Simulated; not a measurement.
## Zn4Te3O (ordering on zincblende): the band gap by level of theory

All numbers come from a PAW code. Simulation only: non-magnetic, and no claim that this is the phase found in nature.

An ordered 8-atom cell of Zn4Te3O on the zincblende lattice (P-43m), relaxed with r2SCAN. Space group P-43m (No. 215), cubic; a = 5.724 Å in the conventional setting, 23.45 Å³ an atom. O is surrounded by 4 Zn at 2.08 Å; Zn is surrounded by 1 O at 2.08 Å and 3 Te at 2.64 Å; Te is surrounded by 4 Zn at 2.64 Å.

Relaxed lattice by functional, symmetry kept:
```json
{"functional": "PBE", "k mesh": "4×4×4", "a (Å)": "5.790", "volume (Å³/atom)": "24.26"}
{"functional": "r2SCAN", "k mesh": "4×4×4", "a (Å)": "5.724", "volume (Å³/atom)": "23.45"}
```

Band edges at fixed r2SCAN geometry:
```csv
level,k mesh,gap (eV),kind,edges,least direct gap (eV)
PBE,4×4×4,none (overlap 0.12),–,–,–
PBE+SOC,4×4×4,none (overlap 0.24),–,–,–
r2SCAN,4×4×4,0,–,–,–
HSE06,4×4×4,0.29,direct,R,0.29
```
All runs use a smearing of 0.02 eV.
Wave cutoffs: 420 eV, 500 eV (r2SCAN).
Points off the special ones are mesh points or PBE's searched band edges, reused at the other levels.

HSE06 gives a direct gap of 0.29 eV at R. PBE+SOC gives no gap: the lowest nominally empty band dips 0.24 eV below the top of the last filled one (its bottom at R–X (0.20 of the way from R), the top at Γ), so the cell is a metal or semimetal at this level.

The levels disagree on the kind of gap: direct with HSE06; zero gap with r2SCAN; no gap with PBE, PBE+SOC.

Only the levels marked +SOC include spin-orbit coupling.

The meshes of the hybrids are coarse, so their gaps aren't converged to the digits shown.

Timing: 6 timed runs behind this (inputs of 8 atoms) took 4 s to 1.9 min of wall time each (median 25 s), on 2 threads of AMD EPYC 7R13 (Zen 3), plus one NVIDIA H100 GPU for 2 of the runs. Of these: r2SCAN single point, 9.8 s on 2 threads; PBE band structure, 16 s on 2 threads; PBE relaxation, 34 s on 2 threads; r2SCAN relaxation, 35 s on 2 threads; HSE06 single point, 1.9 min on one NVIDIA H100 GPU, with 2 threads. Each time covers all that its run computed. The hosts were shared, so the times are rough. The program was a development build.
